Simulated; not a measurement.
## LiBr: a prediction, then the measurements

Computed with DFT PBE, scalar-relativistic, plane waves, PAW.

Plane waves to 420 eV, a k mesh through Γ of 8×8×8 on the computed 2-atom cell and Gaussian smearing (0.02 eV); no spin polarisation.

Relaxed structure:

```cif
data_structure
_symmetry_space_group_name_H-M 'P 1'
_symmetry_Int_Tables_number 1
_cell_length_a 3.8945
_cell_length_b 3.8945
_cell_length_c 3.8945
_cell_angle_alpha 60.000
_cell_angle_beta 60.000
_cell_angle_gamma 60.000
_cell_volume 41.77
loop_
_atom_site_label
_atom_site_type_symbol
_atom_site_fract_x
_atom_site_fract_y
_atom_site_fract_z
_atom_site_occupancy
Li1 Li 0.50000 0.50000 0.50000 1
Br1 Br 0.00000 0.00000 0.00000 1
```

| Property | Result |
| --- | --- |
| Space group | Fm-3m (No. 225) |
| Volume per atom | 20.88 Å³ |
| Formation energy from the elements' standard states (uncorrected) | -1.546 eV/atom |
| Kohn–Sham band gap | 4.92 eV |
| Orbital (Löwdin) character of the top 1 eV of the valence band | Br 4p 98 % |
| Electronic dielectric constant xx, yy, zz (independent particles) | 3.7, 3.7, 3.7 |
| Bader charge by site (e) | Li (1 in the cell) 0.90, Br (1 in the cell) -0.90 |

**Against measurements.**

Against the measured lattice constant a of LiBr, 5.5013 Å (299.15 K; a printed reference work (data compilation)), the calculated 5.508 Å is off by +0.1 %. The calculation is for 0 K without zero-point motion. A measured band gap of LiBr is 7.6 eV (a printed reference work (monograph)); the calculated 4.92 eV falls short of it by 2.68 eV. Kohn–Sham gaps of semilocal functionals fall short of measured ones as a rule. Measured high-frequency dielectric constant of LiBr: 3.16 (a printed reference work (monograph)). This calculation gives 3.7 (+18.0 %). Local fields are left out.

The cell was reached from a generator's guess, though it ends in a space group that the Crystallography Open Database lists for this formula.

Cost: 3 of the runs behind this (inputs of 2 atoms) took 2.2 to 11 s of wall time each, on one thread of Arm Neoverse V1. For example: PBE cell relaxation, 2.2 s; PBE single point, 11 s. Launch command: `dft run input.yaml --threads 1 --pin off --max-ram 2560MiB --backend cpu --events-out ev --progress --plain --runs-dir out`. The times give a sense of scale, and aren't a controlled comparison. The hosts were shared, so the times are rough. The program was a development build.
